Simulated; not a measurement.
**SnO: a single-point run**

Aim: a sound single-point run of SnO. The structure is shown as the input types it. The cell is built on a prototype (CsCl type) and needn't be the phase found in nature.

Computed with an electronic-structure code (density functional or hybrid calculation with the settings of its input, plane waves (as first typed), unless a step's input says otherwise).

1 further run of the same task is left out (for a known fault of the program).

## (1) The starting structure

It takes space group Pm-3m (No. 221, cubic). Conventional cell: a = 3.103 Å, b = 3.103 Å, c = 3.103 Å, α = 90.00°, β = 90.00°, γ = 90.00°. Sn (site symmetry m-3m) is surrounded by 8 O at 2.69 Å. O (site symmetry m-3m) has 8 Sn at 2.69 Å as nearest neighbours.

Structure file:

```
CELL_PARAMETERS angstrom
3.10341 0.00000 0.00000
0.00000 3.10341 0.00000
0.00000 0.00000 3.10341
ATOMIC_POSITIONS crystal
Sn 0.00000 0.00000 0.00000
O 0.50000 0.50000 0.50000
```

## (2) Running it

Input file input.yaml:

```yaml
crystal:
  lattice:
    - [3.1034067823, 0.0, 0.0]
    - [0.0, 3.1034067823, 0.0]
    - [0.0, 0.0, 3.1034067823]
  atoms:
    - { symbol: Sn, position: [0.0, 0.0, 0.0] }
    - { symbol: O, position: [0.5, 0.5, 0.5] }
kpoints:
  mp_grid: { grid: [6, 6, 6] }
hamiltonian:
  xc: pbe
scf:
  occupations: { method: methfessel_paxton, width: 1.5 }
  n_extra_bands: 4
output:
  forces: true
  stress: true
  eigenvalues: true
```

The run is started by

```bash
$ dft run input.yaml --threads 4 --pin off --max-ram 3686MiB --backend cpu --events-out ev --progress --plain --runs-dir out
```

Q: Will this input give a usable result? If not, why, and what should change?

The program finished normally. That alone doesn't make the input a sound one.

The suspect setting: scf.occupations.method is methfessel_paxton; scf.occupations.width is 1.5. The width is far wider than usual, so occupations near the Fermi level are blurred and the entropy term grows.

To check: delete scf.occupations.width (the default then holds) and set scf.occupations.method to fixed.

Cost: of two timed runs behind this (inputs of 2 atoms), the shorter took 0.32 s of wall time and the longer 0.38 s, on 4 threads (processor not recorded). Of these: PBE single point, 0.32 s. The program was a development build.
